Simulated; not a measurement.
## Structures of Hg$_{2}$PS$_{3}$: which is lowest?

Plane-wave DFT with scalar-relativistic PAW potentials, cutoff 420 eV, Γ-centred meshes chosen by cell and gap, Gaussian smearing with energies taken to zero width. Every cell was relaxed (cell and atoms) in a run of its own, within the symmetry of its start. Functional: PBE.

Relaxed structures (starts from databases or built by putting these elements on another compound's sites):
A. P-3m1, 6 atoms in the computed cell, a = 3.833 Å, c = 9.353 Å; sites (symmetry × multiplicity) Hg 3m. × 2, P -3m. × 1, S -3m. × 1 + 3m. × 2; start: built
B. P-3m1, 6 atoms in the computed cell, a = 4.706 Å, c = 7.540 Å; sites (symmetry × multiplicity) Hg 3m. × 2, P -3m. × 1, S .2/m. × 3; start: built
C. P6/mmm, 6 atoms in the computed cell, a = 4.873 Å, c = 6.763 Å; sites (symmetry × multiplicity) Hg -6m2 × 2, P 6/mmm × 1, S mmm × 3; start: built

Rank them by energy. Could pressure change the order?

| structure | group | E − E(lowest) (meV/atom) | V (Å³/atom) | gap on mesh (eV) |
| --- | --- | --- | --- | --- |
| A | P-3m1 | 0.0 | 19.84 | 0.00 |
| B | P-3m1 | 139 | 24.10 | 0.00 |
| C | P6/mmm | 185 | 23.18 | 0.00 |

A is lowest, 139 meV/atom under B. The lowest is also the densest of these, so pressure wouldn't bring one of the others in at first order. Other structures may lie lower than all of these, and vibrations aren't counted.

Spin-orbit coupling is left out, which matters for the bands of heavy elements. Spin polarisation was left out, and a magnetic state may lie lower.

Run times: 3 timed runs behind this (PBE cell relaxation; inputs of 6 atoms) took 37 to 89 s of wall time each, on one thread of Intel Xeon 6975P-C (Granite Rapids). Launch command: `dft run input.yaml --threads 1 --pin off --max-ram 2560MiB --backend cpu --events-out ev --progress --plain --runs-dir out`. The hosts were shared, and the program was a development build.
